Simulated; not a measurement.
All numbers below come from DFT PBE, scalar-relativistic, plane waves, PAW. All cells share a 420 eV cutoff and Γ-centred k meshes spaced at most about 0.3 Å⁻¹ (about 0.25 or finer for metals, 2π included). No spin polarisation.

These are static total energies at zero pressure.

**Question.** Which of these relaxed structures of Ge2Te3O is the lowest in energy?
A.

```cif
data_structure
_symmetry_space_group_name_H-M 'P6/mmm'
_symmetry_Int_Tables_number 191
_cell_length_a 6.2226
_cell_length_b 6.2226
_cell_length_c 6.5818
_cell_angle_alpha 90.000
_cell_angle_beta 90.000
_cell_angle_gamma 120.000
_cell_volume 220.71
loop_
_atom_site_label
_atom_site_type_symbol
_atom_site_symmetry_multiplicity
_atom_site_Wyckoff_symbol
_atom_site_fract_x
_atom_site_fract_y
_atom_site_fract_z
_atom_site_occupancy
Ge1 Ge 2 e 0.00000 0.00000 0.77269 1
Te1 Te 3 f 0.50000 0.00000 0.00000 1
O1 O 1 b 0.00000 0.00000 0.50000 1
```

B.

```cif
data_structure
_symmetry_space_group_name_H-M 'R-3m:H'
_symmetry_Int_Tables_number 166
_cell_length_a 6.9796
_cell_length_b 6.9796
_cell_length_c 10.0371
_cell_angle_alpha 90.000
_cell_angle_beta 90.000
_cell_angle_gamma 120.000
_cell_volume 423.45
loop_
_atom_site_label
_atom_site_type_symbol
_atom_site_symmetry_multiplicity
_atom_site_Wyckoff_symbol
_atom_site_fract_x
_atom_site_fract_y
_atom_site_fract_z
_atom_site_occupancy
Ge1 Ge 6 c 0.33333 0.66667 0.29985 1
Te1 Te 9 d 0.16667 0.33333 0.83333 1
O1 O 3 a 0.00000 0.00000 0.00000 1
```

C.

```cif
data_structure
_symmetry_space_group_name_H-M 'P-3m1'
_symmetry_Int_Tables_number 164
_cell_length_a 3.8427
_cell_length_b 3.8427
_cell_length_c 10.7294
_cell_angle_alpha 90.000
_cell_angle_beta 90.000
_cell_angle_gamma 120.000
_cell_volume 137.20
loop_
_atom_site_label
_atom_site_type_symbol
_atom_site_symmetry_multiplicity
_atom_site_Wyckoff_symbol
_atom_site_fract_x
_atom_site_fract_y
_atom_site_fract_z
_atom_site_occupancy
Ge1 Ge 2 d 0.33333 0.66667 0.10528 1
Te1 Te 1 b 0.00000 0.00000 0.50000 1
Te2 Te 2 d 0.66667 0.33333 0.28113 1
O1 O 1 a 0.00000 0.00000 0.00000 1
```

D.

```cif
data_structure
_symmetry_space_group_name_H-M 'P6/mmm'
_symmetry_Int_Tables_number 191
_cell_length_a 6.0137
_cell_length_b 6.0137
_cell_length_c 5.2619
_cell_angle_alpha 90.000
_cell_angle_beta 90.000
_cell_angle_gamma 120.000
_cell_volume 164.80
loop_
_atom_site_label
_atom_site_type_symbol
_atom_site_symmetry_multiplicity
_atom_site_Wyckoff_symbol
_atom_site_fract_x
_atom_site_fract_y
_atom_site_fract_z
_atom_site_occupancy
Ge1 Ge 2 c 0.66667 0.33333 0.00000 1
Te1 Te 3 g 0.50000 0.50000 0.50000 1
O1 O 1 a 0.00000 0.00000 0.00000 1
```

**Answer.** A. The next of these, C, lies 119 meV/atom higher. Forms: A P6/mmm; C P-3m1; B R-3m; D P6/mmm. Counting Ge or Te atoms around O (for each partner element, those within 1.25 times its shortest distance or 1.15 times the sum of covalent radii, where it is the nearest in units of that sum or under 1.3; the shortest distance is added where it exceeds 1.18 times the sum of covalent radii): A has O 2; C has O 6 from 2.5 Å; B has O 6 from 2.6 Å; D has O 6 from 3.5 Å. D holds Te–Te nets (shortest 3.01 Å) (bonds between like non-metal atoms; other contacts aren't counted). All come from invented guesses.

Weakly bound directions are ill-defined at this level, which has no dispersion term (P6/mmm at 36.8 Å³/atom), and this can change margins and order among such cells. Spin–orbit coupling, which can matter for Te, is left out. Cells relaxed within their symmetry can be saddle points. Some types were kept out of the candidates beforehand, so the set may lack a known form.
